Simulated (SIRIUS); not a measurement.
The system is TePt.

```
Pt Te
1.0
     3.55919    0.00000    0.00000
     0.00000    3.55919    0.00000
     0.00000    0.00000    3.55919
Pt Te
1 1
Cartesian
  0.0000 0.0000 0.0000
  1.7796 1.7796 1.7796
```

Measurements of this composition are mostly on another form, of space group No. 166.

Base run:

- Program: SIRIUS 7.10.0
- Functional: revPBE
- Potentials or basis: PseudoDojo 0.4.1 PBE standard (scalar relativistic)
- Cutoff: 1152 eV
- Density cutoff: 4606 eV
- k mesh: 7 × 7 × 7
- Occupations: fermi-dirac, width 0.05 eV
- Spin: no spin polarisation

Its results: band gap on the k mesh none (metal or under the smearing width); pressure -8.1 GPa.

Task: After a change of settings the same cell gave: band gap on the k mesh none (metal or under the smearing width); pressure -9.3 GPa. Which change was it?
A. functional from revPBE to PW91; libxc names from ["XC_GGA_X_PBE_R", "XC_GGA_C_PBE"] to ["XC_GGA_X_PW91", "XC_GGA_C_PW91"]
B. functional from revPBE to RPBE; libxc names from ["XC_GGA_X_PBE_R", "XC_GGA_C_PBE"] to ["XC_GGA_X_RPBE", "XC_GGA_C_PBE"]
C. functional from revPBE to KT2; libxc names from ["XC_GGA_X_PBE_R", "XC_GGA_C_PBE"] to ["XC_GGA_XC_KT2"]
D. functional from revPBE to BLYP; libxc names from ["XC_GGA_X_PBE_R", "XC_GGA_C_PBE"] to ["XC_GGA_X_B88", "XC_GGA_C_LYP"]

Result: A.

Caveats: the potentials were made for another functional, which shifts forces and pressure.

Run times: 11 timed runs behind this (inputs of 2 atoms) took 52 to 58 s of wall time each (median 55 s), on one thread of Arm Neoverse V2. For example: revPBE single point, 53 s; BLYP single point, 54 s; PBE single point, 54 s; KT2 single point, 55 s; PW91 single point, 55 s; RPBE single point, 56 s. The times give a sense of scale, and aren't a controlled comparison. The hosts were shared with other jobs, which can slow a run.
